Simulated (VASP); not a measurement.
# MoSe2 in VASP: single point with PBE

Aim: the single point of MoSe2 with PBE.

Everything below comes from runs of VASP 6.6.1. Logs are shortened: lines on timing, memory, paths and dates and some standing lists are left out, and cuts for length are marked.

### Step 1. Starting point

The cell holds a slab with vacuum, 6 atoms: a = 3.306 Å, b = 3.306 Å, c = 44.295 Å, α = 90.00°, β = 90.00°, γ = 120.00°.

The cell was built by a generator and needn't be a form met in nature.

### Step 2. Single point, PBE

INCAR reads:

```
SYSTEM = MoSe2
ALGO = Normal ; DIPOL = 0.5 0.5 0.316
EDIFF = 1E-6 ; ENCUT = 520
GGA = PE ; IDIPOL = 3
ISIF = 2 ; ISMEAR = 0
LASPH = .True. ; LCHARG = .True.
LDIPOL = .True. ; LELF = .True.
LREAL = .False. ; LVACPOTAV = .True.
LVHAR = .True. ; LWAVE = .False.
NBANDS = 35 ; NELM = 100
PREC = Accurate ; SIGMA = 0.01
```

KPOINTS reads:

```
k-points
0
Gamma
  6 6 1
  0 0 0
```

POSCAR reads:

```
MoSe2
1.0
    3.3061091499      0.0000000000      0.0000000000
   -1.6530545750      2.8631745115      0.0000000000
    0.0000000000      0.0000000000     44.2954452752
Mo Se
2 4
Direct
    0.3333333333      0.6666666667      0.2412422928
    0.3333333333      0.6666666667      0.3908768749
    0.6666666667      0.3333333333      0.2786308371
    0.6666666667      0.3333333333      0.2038477210
    0.0000000000      0.0000000000      0.4282714467
    0.0000000000      0.0000000000      0.3534883306
```

Potentials or basis: VASP PAW PBE potentials, release 64 (Mo_sv, Se).

Run with:

```
$ cat potpaw_PBE.64/Mo_sv/POTCAR potpaw_PBE.64/Se/POTCAR > POTCAR
$ mpirun -np 1 vasp_std > vasp.out
```

OUTCAR:

```text
SYSTEM = MoSe2
   EDIFF = 1E-6
   ENCUT = 520
   GGA = PE
   ISIF = 2
   ISMEAR = 0
   LASPH = .True.
   LREAL = .False.
   NELM = 100
   PREC = Accurate

 ion  position               nearest neighbor table
   1  0.333  0.667  0.241-   3 2.53   3 2.53   3 2.53   4 2.53   4 2.53   4 2.53
   2  0.333  0.667  0.391-   6 2.53   6 2.53   6 2.53   5 2.53   5 2.53   5 2.53
   3  0.667  0.333  0.279-   1 2.53   1 2.53   1 2.53
   4  0.667  0.333  0.204-   1 2.53   1 2.53   1 2.53
   5  0.000  0.000  0.428-   2 2.53   2 2.53   2 2.53
   6  0.000  0.000  0.353-   2 2.53   2 2.53   2 2.53

  LATTYP: Found a hexagonal cell.
 ALAT       =     3.3061091499
 C/A-ratio  =    13.3980589469

  Lattice vectors:

 A1 = (   3.3061091499,   0.0000000000,   0.0000000000)
 A2 = (  -1.6530545750,   2.8631745115,   0.0000000000)
 A3 = (   0.0000000000,   0.0000000000,  44.2954452752)

Analysis of symmetry for initial positions (statically):
=====================================================================
 Subroutine PRICEL returns:
 Original cell was already a primitive cell.

 Routine SETGRP: Setting up the symmetry group for a
 hexagonal supercell.

 Subroutine GETGRP returns: Found 12 space group operations
 (whereof  6 operations were pure point group operations)
 out of a pool of 24 trial point group operations.

The static configuration has the point symmetry C_3v.
 The point group associated with its full space group is D_3d.

Analysis of symmetry for dynamics (positions and initial velocities):
=====================================================================
 Subroutine PRICEL returns:
 Original cell was already a primitive cell.

 Routine SETGRP: Setting up the symmetry group for a
 hexagonal supercell.

 Subroutine GETGRP returns: Found 12 space group operations
 (whereof  6 operations were pure point group operations)
 out of a pool of 24 trial point group operations.

The dynamic configuration has the point symmetry C_3v.
 The point group associated with its full space group is D_3d.

 Subroutine INISYM returns: Found 12 space group operations
 (whereof  6 operations are pure point group operations),
 and found     1 'primitive' translations

----------------------------------------------------------------------------------------

                                     Primitive cell

  volume of cell :     419.2992

  direct lattice vectors                    reciprocal lattice vectors
     3.306109150  0.000000000  0.000000000     0.302470353  0.174631339  0.000000000
    -1.653054575  2.863174512  0.000000000     0.000000000  0.349262679  0.000000000
     0.000000000  0.000000000 44.295445275     0.000000000  0.000000000  0.022575685

  length of vectors
     3.306109150  3.306109150 44.295445275     0.349262679  0.349262679  0.022575685

  position of ions in fractional coordinates (direct lattice)
     0.333333333  0.666666667  0.241242293
     0.333333333  0.666666667  0.390876875
     0.666666667  0.333333333  0.278630837
     0.666666667  0.333333333  0.203847721
     0.000000000  0.000000000  0.428271447
     0.000000000  0.000000000  0.353488331

  ion indices of the primitive-cell ions
   primitive index   ion index
                 1           1
                 2           2
                 3           3
                 4           4
                 5           5
                 6           6

----------------------------------------------------------------------------------------

 KPOINTS: k-points

Automatic generation of k-mesh.
 Grid dimensions read from file:
 generate k-points for:    6    6    1

 Generating k-lattice:

  Cartesian coordinates                     Fractional coordinates (reciprocal lattice)
     0.050411725  0.029105223  0.000000000     0.166666667  0.000000000  0.000000000
     0.000000000  0.058210446  0.000000000     0.000000000  0.166666667  0.000000000
     0.000000000  0.000000000  0.022575685     0.000000000  0.000000000  1.000000000

  Length of vectors
     0.058210446  0.058210446  0.022575685

  Shift w.r.t. Gamma in fractional coordinates (k-lattice)
     0.000000000  0.000000000  0.000000000

 Subroutine IBZKPT returns following result:
 ===========================================

 Found      7 irreducible k-points:

 Following reciprocal coordinates:
            Coordinates               Weight
  0.000000  0.000000  0.000000      1.000000
  0.166667 -0.000000  0.000000      6.000000
  0.333333  0.000000  0.000000      6.000000
  0.500000  0.000000  0.000000      3.000000
  0.166667  0.166667  0.000000      6.000000
  0.333333  0.166667  0.000000     12.000000
  0.333333  0.333333  0.000000      2.000000
   k-points           NKPTS =      7   k-points in BZ     NKDIM =      7   number of bands    NBANDS=     35
   number of dos      NEDOS =    301   number of ions     NIONS =      6
   total plane-waves  NPLWV = 263424
   dimension x,y,z NGX =    28 NGY =   28 NGZ =  336
   dimension x,y,z NGXF=    56 NGYF=   56 NGZF=  672
   ions per type =               2   4
   NGX,Y,Z   is equivalent  to a cutoff of  14.08, 14.08, 12.61 a.u.
   NGXF,Y,Z  is equivalent  to a cutoff of  28.16, 28.16, 25.22 a.u.
 SYSTEM =  MoSe2
   PREC   = accura    normal or accurate (medium, high low for compatibility)
   ISTART =      0    job   : 0-new  1-cont  2-samecut
   ICHARG =      2    charge: 1-file 2-atom 10-const
   ISPIN  =      1    spin polarized calculation?
   LNONCOLLINEAR =      F non collinear calculations
   LSORBIT =      F    spin-orbit coupling
   LASPH  =      T    aspherical Exc in radial PAW
   ENCUT  =  520.0 eV  38.22 Ry    6.18 a.u.   6.15  6.15 82.36*2*pi/ulx,y,z
   NELM   =    100;   NELMIN=  2; NELMDL= -5     # of ELM steps
   EDIFF  = 0.1E-05   stopping-criterion for ELM
   LREAL  =      F    real-space projection
   EDIFFG = 0.1E-04   stopping-criterion for IOM
   NSW    =      0    number of steps for IOM
   IBRION =     -1    ionic relax: 0-MD 1-quasi-New 2-CG
   NFREE  =      0    steps in history (QN), initial steepest desc. (CG)
   ISIF   =      2    stress and relaxation
   ISYM   =      2    0-nonsym 1-usesym 2-fastsym
   POTIM  = 0.5000    time-step for ionic-motion
   TEBEG  =    0.0;   TEEND  =   0.0 temperature during run
   PSTRESS=    0.0 pullay stress
   NELECT =      52.0000    total number of electrons
   NUPDOWN=      -1.0000    fix difference up-down
   EMIN   =  10.00;   EMAX   =-10.00  energy-range for DOS
   EFERMI =   0.00;   METHOD = LEGACY
   ISMEAR =     0;   SIGMA  =   0.01  broadening in eV -4-tet -1-fermi 0-gaus
   EFERMI_NEDOS =   21; number of points for ismear=-14 and -15
   IALGO  =     38    algorithm
   IMIX   =      4    mixing-type and parameters
     AMIX     =   0.40;   BMIX     =  1.00
     AMIX_MAG =   1.60;   BMIX_MAG =  1.00
  volume/ion in A,a.u.               =      69.88       471.60
  Fermi-wavevector in a.u.,A,eV,Ry     =   0.816397  1.542766  9.068332  0.666504
  Thomas-Fermi vector in A             =   1.926658
   LORBIT       =      0    0 simple, 1 ext, 2 COOP (PROOUT), +10 PAW based schemes
   GGA     = PE    functional components
   LHFCALC =     F    Hartree Fock is set to
   AEXX    =    0.0000 exact exchange contribution
   IVDW    =     0    specifies the selected vdW correction
   LEPSILON=     F    determine dielectric tensor
   LRPA    =     F    only Hartree local field effects (RPA)
 non-spin polarized calculation
 Gauss-broadening in eV      SIGMA  =   0.01
  energy-cutoff  :      520.00
  volume of cell :      419.30
 maximum number of plane-waves:     11332
 NGX is ok and might be reduce to    28
   NGX = 13   NGY = 13   NGZ =165

 dipolmoment           0.000000      0.000000      0.000012 electrons x Angstroem

 number of electron      51.9999998 magnetization

 dipolmoment           0.000000      0.000000     -0.000004 electrons x Angstroem

 Free energy of the ion-electron system (eV)
  ---------------------------------------------------
  ext. energy  EPLUGINS =         0.00000000
  ---------------------------------------------------
  free energy    TOTEN  =       -39.92731861 eV

  energy without entropy =      -39.92731861  energy(sigma->0) =      -39.92731861

 E-fermi :  -1.6893     XC(G=0):  -3.3769

 val. band max:       -1.8596507479   @ k =   0.0000   0.0000   0.0000
 cond. band min:      -0.5939540935   @ k =   0.3333   0.3333   0.0000
 fundamental gap:      1.2656966544
 Fermi energy:        -1.6892969689

 k-point     1 :       0.0000    0.0000    0.0000
  band No.  band energies     occupation
      1     -62.8604      2.00000
      2     -62.8604      2.00000
      3     -37.0193      2.00000
      4     -37.0193      2.00000
      5     -36.8457      2.00000
      6     -36.8457      2.00000
[... 27 lines left out ...]
     34       1.1166      0.00000
     35       2.7498      0.00000

 k-point     2 :       0.1667   -0.0000    0.0000
  band No.  band energies     occupation
      1     -62.8547      2.00000
      2     -62.8547      2.00000
      3     -37.0059      2.00000
      4     -37.0059      2.00000
      5     -36.9098      2.00000
      6     -36.9098      2.00000
[... 27 lines left out ...]
     34       1.3564      0.00000
     35       3.3550      0.00000

 k-point     3 :       0.3333    0.0000    0.0000
  band No.  band energies     occupation
      1     -62.8433      2.00000
      2     -62.8433      2.00000
      3     -37.0360      2.00000
      4     -37.0360      2.00000
      5     -36.9790      2.00000
      6     -36.9789      2.00000
[... 27 lines left out ...]
     34       1.9542      0.00000
     35       4.5148      0.00000

 k-point     4 :       0.5000    0.0000    0.0000
  band No.  band energies     occupation
      1     -62.8376      2.00000
      2     -62.8376      2.00000
      3     -37.0981      2.00000
      4     -37.0981      2.00000
      5     -36.9655      2.00000
      6     -36.9654      2.00000
[... 27 lines left out ...]
     34       2.1311      0.00000
     35       3.1753      0.00000

 k-point     5 :       0.1667    0.1667    0.0000
  band No.  band energies     occupation
      1     -62.8462      2.00000
      2     -62.8461      2.00000
      3     -36.9929      2.00000
      4     -36.9929      2.00000
      5     -36.9857      2.00000
      6     -36.9857      2.00000
[... 27 lines left out ...]
     34       1.9458      0.00000
     35       4.2897      0.00000

 k-point     6 :       0.3333    0.1667    0.0000
  band No.  band energies     occupation
      1     -62.8376      2.00000
      2     -62.8376      2.00000
      3     -37.0666      2.00000
      4     -37.0666      2.00000
      5     -36.9655      2.00000
      6     -36.9655      2.00000
[... 27 lines left out ...]
     34       2.0974      0.00000
     35       4.0205      0.00000

 k-point     7 :       0.3333    0.3333    0.0000
  band No.  band energies     occupation
      1     -62.8347      2.00000
      2     -62.8347      2.00000
      3     -37.0369      2.00000
      4     -37.0369      2.00000
      5     -37.0055      2.00000
      6     -37.0055      2.00000
[... 27 lines left out ...]
     34       2.3793      0.00000
     35       4.2096      0.00000

------------------------ aborting loop because EDIFF is reached ----------------------------------------

  FORCE on cell =-STRESS in cart. coord.  units (eV):
  Direction    XX          YY          ZZ          XY          YZ          ZX
  --------------------------------------------------------------------------------------
  -------------------------------------------------------------------------------------
  Total        1.7032328      1.7032328      2.6135297     -0.0000000      0.0000000      0.0000000
  in kB        6.5081943      6.5081943      9.9865146     -0.0000000      0.0000000      0.0000000
  external PRESSURE =       7.6676344 kB  Pullay stress =       0.0000000 kB

 VOLUME and BASIS-vectors are now :
 -----------------------------------------------------------------------------
  energy-cutoff  :      520.00
  volume of cell :      419.30
      direct lattice vectors                 reciprocal lattice vectors
     3.306109150  0.000000000  0.000000000     0.302470353  0.174631339  0.000000000
    -1.653054575  2.863174512  0.000000000     0.000000000  0.349262679  0.000000000
     0.000000000  0.000000000 44.295445275     0.000000000  0.000000000  0.022575685

 POSITION                                       TOTAL-FORCE (eV/Angst)
 -----------------------------------------------------------------------------------
     -0.00000      1.90878     10.68593        -0.000000      0.000000     -0.015332
     -0.00000      1.90878     17.31407         0.000000     -0.000000      0.015332
      1.65305      0.95439     12.34208        -0.000000      0.000000      0.232113
      1.65305      0.95439      9.02953         0.000000      0.000000     -0.331653
      0.00000      0.00000     18.97047        -0.000000      0.000000      0.331653
      0.00000      0.00000     15.65792         0.000000     -0.000000     -0.232113
 -----------------------------------------------------------------------------------
    total drift:                                0.000000     -0.000000     -0.000127

  FREE ENERGIE OF THE ION-ELECTRON SYSTEM (eV)
  ---------------------------------------------------
  free  energy   TOTEN  =       -39.9273186059 eV

  energy  without entropy=      -39.9273186059  energy(sigma->0) =      -39.92731861

 vacuum level on the upper side and lower side of the slab         3.290         3.290
```

Run time: 2.5 min. Hardware: 1 thread of Intel Xeon 6975P-C (Granite Rapids), shared host; peak memory 0.6 GiB.

What came out:

| Item | Value |
| --- | --- |
| Free energy | -39.9273 eV |
| Largest force | 0.332 eV/Å |
| Band gap on the k mesh | 1.27 eV, indirect (least direct gap 1.46 eV) |
| Ionisation potential of the upper face | 5.15 eV |

Forces on the atoms (eV/Å):
```
Mo   0.000  0.000 -0.015
Mo   0.000  0.000  0.015
Se   0.000  0.000  0.232
Se   0.000  0.000 -0.332
Se   0.000  0.000  0.332
Se   0.000  0.000 -0.232
```

Levels at points of the mesh, in eV from the valence-band top:
```tsv
k point	band 24	band 25	band 26	band 27	band 28	band 29
(0.00, 0.00, 0.00)	-1.37	-0.58	0.00	2.65	2.65	2.72
(0.50, 0.00, 0.00)	-0.92	-0.83	-0.80	1.70	1.72	2.13
```
